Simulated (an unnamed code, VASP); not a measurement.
## BP: VASP beside the unnamed code

Aim: how closely do two programs agree when they are given the same cell, functional and k mesh? The cell is taken from a series of runs on this material, whose earlier steps may have relaxed, scaled, displaced or heated it; both programs get it as it stands.

Calculated with the unnamed code; plane waves, with VASP 6.6.1 beside it; HSE06.

**1. The structure**

It takes space group I-4m2 (No. 119, tetragonal). Conventional cell: a = 3.292 Å, b = 3.292 Å, c = 4.456 Å, α = 90.00°, β = 90.00°, γ = 90.00°. Nearest to P lie 4 B at 1.99 Å. Nearest to B lie 4 P at 1.99 Å. Farther neighbours are not listed.

**2. The unnamed code: single point, HSE06**

The unnamed code runs on its PAW soft_1 files.

A single point takes one fixed geometry, so differences don't come from the geometry; what else differs is listed under the comparison.

Contents of input.yaml:

```yaml
crystal:
  lattice:
    - [3.29197682, 0.0, 0.0]
    - [0.0, 3.29197682, 0.0]
    - [0.0, 0.0, 4.4562068481]
  atoms:
    - { symbol: P, position: [0.5, 0.0, 0.75] }
    - { symbol: P, position: [0.0, 0.5, 0.25] }
    - { symbol: B, position: [0.0, 0.0, 0.0] }
    - { symbol: B, position: [0.5, 0.5, 0.5] }
kpoints:
  mp_grid: { grid: [6, 6, 4] }
scf:
  occupations: { method: fermi_dirac, width: 0.02 }
hamiltonian:
  xc: hse06
  pseudopotentials: { kind: paw, paw: { folder: soft_1 } }
basis:
  ecutwfc: 600
output:
  forces: true
  stress: true
```

Started as:

```
dft run input.yaml --threads 8 --pin off --max-ram 18432MiB --backend cpu --events-out ev --progress --plain --runs-dir out
```

Numbers of over 12 decimals in the logs are rounded to 6 here.

The program printed:

```text
Warning: output.stress: scf.convergence.dr2_threshold = 1e-7 eV (the SCF's general default) is looser than the 4e-10 eV advised for a printed stress (1e-10 eV for each atom of the cell: 4). What an SCF threshold leaves in a stress goes as its square root, and in the free energy as the threshold itself, and one threshold admits the most on a small cell: [figures from the program's tests cut] Set scf.convergence.dr2_threshold to 4e-10 eV or tighter. The threshold is an SCF's pass mark: one that does not reach it within its budget of iterations ends unconverged, or closes short of it on a stop that the run arms, and scf.convergence.dr2_threshold's page says what that costs each kind of run
Warning: output.stress: scf.exx.energy_threshold = 1e-6 eV is looser than the 4e-8 eV advised for a stress under a hybrid functional (1e-8 eV for each atom of the cell: 4). Every SCF of the exchange loop can meet its threshold on dr2 while the loop round them stops early: no threshold on dr2 bounds what that leaves in the stress. Set scf.exx.energy_threshold to 4e-8 eV or tighter. The threshold is the loop's pass mark: a loop that does not reach it within its budget of cycles ends unconverged, and scf.exx.energy_threshold's page has the law
Engine: dft, aarch64-unknown-linux-gnu
Pseudopotentials: kind: paw
Pseudopotential: P, paw, valence charge 5, recommended cutoff 420 eV (normal), soft_1/P.paw
Pseudopotential: B, paw, valence charge 3, recommended cutoff 420 eV (normal), soft_1/B.paw
Functional definition: HSE06
  parameter a = 0.25
  parameter omega = 0.11/bohr
  exchange = pbe_x - a*pbe_x_sr(omega) + a*exact_x_sr(omega)
  correlation = pbe_c
Crystal: 4 atoms, lattice volume = 48.292 Å³
Basis set: ecut = 600 eV, 1625 PW (Γ), exchange–correlation on 54×54×72 points (8 copies of the dense FFT grid, shifted against one another)
Bands: 12, of which v1, the nominal top of the filled ones, is band 8 counted from 1 (7 counted from 0)
Symmetry: 16 space group operations
Space group: I-4m2 (ITA 119), of the structure as read, at distance tolerance 3.6e-5 Å
k-points: 30 of 144 (time reversal used)
Non-local potential: P, projectors of the file, l = 0: 2, l = 1: 2, l = 2: 1
Non-local potential: B, projectors of the file, l = 0: 2, l = 1: 2, l = 2: 1
PAW form: soft (Blöchl's): semilocal exchange-correlation on the pseudo side does not see the compensation charge
PAW frozen core: P, regenerated for the run's functional, and the local potential with it (the file was generated under x = pbe(κ = 0.804, μ = 0.219515), c = pbe(β = 0.066725))
PAW frozen core: B, regenerated for the run's functional, and the local potential with it (the file was generated under x = pbe(κ = 0.804, μ = 0.219515), c = pbe(β = 0.066725))
PAW one-centre angular grid: P, 110 points (default); XC on 64 Gauss nodes
PAW one-centre angular grid: B, 110 points (default); XC on 64 Gauss nodes
Initial density: superposition of atomic densities (chi_scale 0.1, normalization cell, long waves kept (reshape's long-wave potential 0.00 eV rms))
Initial wavefunctions: pseudopotential atomic-orbital guess
Functional: x = pbe(κ = 0.804, μ = 0.219515), c = pbe(β = 0.066725), warm-up for x = pbe(κ = 0.804, μ = 0.219515) + 0.25 (exact − pbe) at short range (hse, ω = 0.207870 Å⁻¹), c = pbe(β = 0.066725); HSE06 as pw.x's `hse` composes it (authors' and Libxc's form: `xc: wpbeh`)
SCF iter   1: F=—  HF=-1826.084433 eV  |F-HF|=—  |Δ(HF+E_count)|=         —  Δρ=8.71e-2  dr2=4.15e0  ethr=1.00e-1  ⟨swp⟩=4.6  Hψ=1347  notcnv=0
preconditioner: auto → none  [insulator: Δε(μ)=1.276 eV  Ē_g=10.847 eV  σ=0.020 eV  W_gap=1.00  n_scr=6 (ndim 8)  ℏωp=21.4 eV  f_vac=0.000  D(μ)=0.00/eV (n_scr^D=0)]
iter 2 solved again at ethr=1.84e-3 eV; its pass at ethr=2.59e-2 eV (dr2=2.95e-1 eV) is discarded
SCF iter   2: F=—  HF=-1824.899004 eV  |F-HF|=—  |Δ(HF+E_count)|=    1.19e0  Δρ=2.95e-2  dr2=3.19e-1  ethr=1.84e-3  ⟨swp⟩=3.2  Hψ=1705  notcnv=0  defer=13
SCF iter   3: F=—  HF=-1824.821622 eV  |F-HF|=—  |Δ(HF+E_count)|=   7.74e-2  Δρ=1.21e-2  dr2=4.16e-2  ethr=1.84e-3  ⟨swp⟩=2.3  Hψ=734  notcnv=0  defer=5
SCF iter   4: F=—  HF=-1824.818579 eV  |F-HF|=—  |Δ(HF+E_count)|=   3.04e-3  Δρ=1.76e-3  dr2=1.59e-3  ethr=2.60e-4  ⟨swp⟩=3.6  Hψ=860  notcnv=0  defer=7
SCF iter   5: F=-1824.818311 eV  HF=-1824.818312 eV  |F-HF|=1.61e-6  |Δ(HF+E_count)|=   2.67e-4  Δρ=1.81e-4  dr2=1.26e-5  ethr=9.92e-6  ⟨swp⟩=4.1  Hψ=993  notcnv=0  defer=11
SCF 1 stopped early in 5 iterations: F = -1824.818311 eV  dr2 = 1.26e-5
  greatest PAW one-centre occupation: 0.764 electrons in one spin orbital (limit 2), on the P atom at site 1 (counted from 0), in its partial waves of l = 0
Initial density: handed on by an earlier stage of this run
Initial wavefunctions: those handed on with the density
Functional: x = pbe(κ = 0.804, μ = 0.219515) + 0.25 (exact − pbe) at short range (hse, ω = 0.207870 Å⁻¹), c = pbe(β = 0.066725); HSE06 as pw.x's `hse` composes it (authors' and Libxc's form: `xc: wpbeh`)
Exchange kernel: α = 0.2500, screened, ω = 0.2079 Å⁻¹, Wigner–Seitz truncation, v(0) = 1044.0479 eV·Å³, q-mesh 6×6×4, nearest image of the exchange supercell L = 17.82 Å, pair-density grid 18×18×24, without the augmentation charges, whose exchange is taken in its separable form by FFT convolution over the k-point mesh (sized by the pseudopotential files, 27×27×36 at the most), smooth part of the exact exchange by density-matrix convolution
Frozen-core exchange: fock
SCF iter   1: F=—  HF=-1826.166354 eV  |F-HF|=—  |Δ(HF+E_count)|=         —  Δρ=4.67e-3  dr2=6.47e-3  ethr=7.85e-7  ⟨swp⟩=8.4  Hψ=2186  notcnv=0
preconditioner: auto → none  [insulator: Δε(μ)=1.313 eV  Ē_g=12.221 eV  σ=0.020 eV  W_gap=1.00  n_scr=6 (ndim 8)  ℏωp=21.4 eV  f_vac=0.000  D(μ)=0.00/eV (n_scr^D=0)]
SCF iter   2: F=—  HF=-1826.164001 eV  |F-HF|=—  |Δ(HF+E_count)|=   2.35e-3  Δρ=1.86e-3  dr2=2.39e-3  ethr=7.85e-7  ⟨swp⟩=4.1  Hψ=1187  notcnv=0
SCF iter   3: F=—  HF=-1826.163405 eV  |F-HF|=—  |Δ(HF+E_count)|=   5.96e-4  Δρ=5.62e-4  dr2=5.73e-4  ethr=7.85e-7  ⟨swp⟩=4.1  Hψ=1146  notcnv=0
SCF iter   4: F=—  HF=-1826.168533 eV  |F-HF|=—  |Δ(HF+E_count)|=   5.13e-3  Δρ=5.71e-4  dr2=1.19e-4  ethr=7.85e-7  ⟨swp⟩=4.5  Hψ=1264  notcnv=0  defer=2
SCF iter   5: F=—  HF=-1826.168495 eV  |F-HF|=—  |Δ(HF+E_count)|=   3.83e-5  Δρ=1.54e-4  dr2=1.81e-5  ethr=7.17e-7  ⟨swp⟩=2.0  Hψ=603  notcnv=0
SCF iter   6: F=—  HF=-1826.168491 eV  |F-HF|=—  |Δ(HF+E_count)|=   4.11e-6  Δρ=8.00e-6  dr2=1.38e-5  ethr=8.63e-8  ⟨swp⟩=3.0  Hψ=778  notcnv=0
SCF iter   7: F=-1826.168612 eV  HF=-1826.168615 eV  |F-HF|=3.02e-6  |Δ(HF+E_count)|=   1.24e-4  Δρ=1.09e-4  dr2=4.82e-6  ethr=1.27e-10  ⟨swp⟩=6.3  Hψ=1803  notcnv=0  defer=3
SCF 2 stopped early in 7 iterations: F = -1826.168612 eV  dr2 = 4.82e-6
  greatest PAW one-centre occupation: 0.759 electrons in one spin orbital (limit 2), on the P atom at site 1 (counted from 0), in its partial waves of l = 0
hybrid outer 1: dexx = +6.006e-3 eV, tail = 1.26e-5 eV
Exchange kernel: α = 0.2500, screened, ω = 0.2079 Å⁻¹, Wigner–Seitz truncation, v(0) = 1044.0479 eV·Å³, q-mesh 6×6×4, nearest image of the exchange supercell L = 17.82 Å, pair-density grid 18×18×24, without the augmentation charges, whose exchange is taken in its separable form by FFT convolution over the k-point mesh (sized by the pseudopotential files, 27×27×36 at the most), smooth part of the exact exchange by density-matrix convolution
Frozen-core exchange: fock
SCF iter   1: F=—  HF=-1826.168565 eV  |F-HF|=—  |Δ(HF+E_count)|=         —  Δρ=4.58e-5  dr2=1.47e-6  ethr=3.95e-7  ⟨swp⟩=3.4  Hψ=797  notcnv=0
preconditioner: auto → none  [insulator: Δε(μ)=1.369 eV  Ē_g=12.237 eV  σ=0.020 eV  W_gap=1.00  n_scr=6 (ndim 8)  ℏωp=21.4 eV  f_vac=0.000  D(μ)=0.00/eV (n_scr^D=0)]
SCF iter   2: F=—  HF=-1826.168565 eV  |F-HF|=—  |Δ(HF+E_count)|=   4.56e-7  Δρ=4.67e-6  dr2=2.17e-8  ethr=7.59e-9  ⟨swp⟩=3.0  Hψ=774  notcnv=0
SCF iter   3: F=—  HF=-1826.168565 eV  |F-HF|=—  |Δ(HF+E_count)|=   9.53e-8  Δρ=5.26e-6  dr2=1.85e-8  ethr=4.60e-11  ⟨swp⟩=4.5  Hψ=1261  notcnv=0  defer=3
SCF iter   4: F=-1826.168565 eV  HF=-1826.168565 eV  |F-HF|=3.41e-11  |Δ(HF+E_count)|=   6.72e-9  Δρ=4.65e-7  dr2=4.82e-10  ethr=4.60e-11  ⟨swp⟩=3.1  Hψ=851  notcnv=0
SCF 3 converged in 4 iterations: F = -1826.168565 eV  dr2 = 4.82e-10
  Residual-converged pass: ⟨swp⟩=3.0  Hψ=714  notcnv=0  max |occ|·‖R‖ = 2.4e-6 eV (tolerance 2.4e-6 eV)  dr2=4.78e-10  dr2_onsite=4.06e-12  max |Δocc| = 7.2e-24
hybrid outer 2: dexx = +1.052e-7 eV, tail = 1.13e-9 eV, Δε = 7.82e-4 eV (about 1.65e-5 eV left of the loop's levels)
hybrid SCF converged: 2 outer / 11 inner (+5 warm-up), last move |dexx| = 1.05e-7 eV, tail = 1.13e-9 eV
Stability not checked: this state was not tested for a lower state beside it, because the functional holds exact exchange (a hybrid, or Hartree-Fock), whose exchange loop this test does not read (fock_operator; see scf.lower_state_search)
Free energy (F): -1826.168565 eV
Frozen-core exchange: fock
Harris-Foulkes:  -1826.168565 eV  (|F-HF|=3.41e-11)
Internal energy: -1826.168565 eV  (E = F + TS)
E sigma→0 (E₀):  -1826.168565 eV
Fermi energy:    9.353410 eV
--- Per-component energies (eV) ---
  E_band       = 21.917559
  E_kinetic    = 237.893332
  E_local      = -125.784374  (includes V_loc(G=0)·N_el)
  E_nonlocal   = 77.751520
  E_hartree    = 34.897874
  E_xc         = -172.735381
  E_vxc        = -163.055898  (∫ρ·V_xc dr)
  E_exx        = -27.194484  (= α·E_x^exact, valence–valence)
  E_paw        = -1285.929840  (= ΣΔE_a)
  E_vpaw       = -20.293825  (= ΣTr[D̂ρ^β])
  E_aug_tail   = -0.000000  (compensation charges beyond the density's cutoff)
  E_ewald      = -564.890794
  E_core_change = -0.176417  (= ΣΔE_core)
  E_smearing   = -0.000000  (= −TS)
  E_closure    = -0.000000  (closes the sum)
  Σ components = -1826.168565   (vs F -1826.168565, Δ=0.00e0)
--- Forces (eV/Å), atoms counted from 1 ---
  atom   1  P      0.00000000     0.00000000    -0.00000000
  atom   2  P      0.00000000     0.00000000    -0.00000000
  atom   3  B     -0.00000000    -0.00000000    -0.00000000
  atom   4  B     -0.00000000    -0.00000000     0.00000000
  max |Σ_I F_I| component: 1.18e-16 eV/Å
--- Stress (GPa, compression-positive) ---
      -10.612557       0.000000      -0.000000
        0.000000     -10.612557       0.000000
       -0.000000       0.000000       0.619259
  P = ⅓ Tr σ = -6.8686 GPa (-68.686 kbar)
--- Band table (eV; the first three rows and the last of 30) ---
  k-point 0: bands = ["-8.3875", "-2.8897", "-0.7234", "3.6881", "3.6881", "8.2478", "8.2478", "8.6760", "10.1904", "10.4261"]
  k-point 1: bands = ["-7.9638", "-4.7340", "1.5377", "4.0929", "4.0929", "7.0144", "7.0144", "7.3630", "10.0447", "11.6918"]
  k-point 2: bands = ["-6.7136", "-6.7136", "4.6317", "4.6317", "5.2686", "5.2686", "5.2686", "5.2686", "10.6615", "10.6615"]
  k-point 29: bands = ["-3.0006", "-3.0006", "-0.5394", "-0.5394", "2.4023", "2.4023", "2.5687", "2.5687", "15.1784", "15.1784"]
  guard bands above this table: 2 of the run's 12 bands. The solve was not asked for them (output.publish_guard_bands: true or output.eigenvalues: true publishes all)
```

Together with a second run for the bands (not shown), it took 4.8 min on 8 threads of Arm Neoverse N1, shared host.

The run ends at a pressure of -6.87 GPa.

(Continued in part 2 of 2.)

[Lines on the potential files, build, host, timing and source positions are cut from VASP's logs without a mark.]

[Logs are printed without paths, hosts, clocks, repeated set-up lines and the standing remarks that a program may print on its own settings, such as how far it seeks lower states.]

[Hosts, paths, dates, database ids (printed as entryN), source tags and the programs' standing remarks are cut or masked in the printed files.]

[VASP runs that did not converge can be left out without a line of their own.]
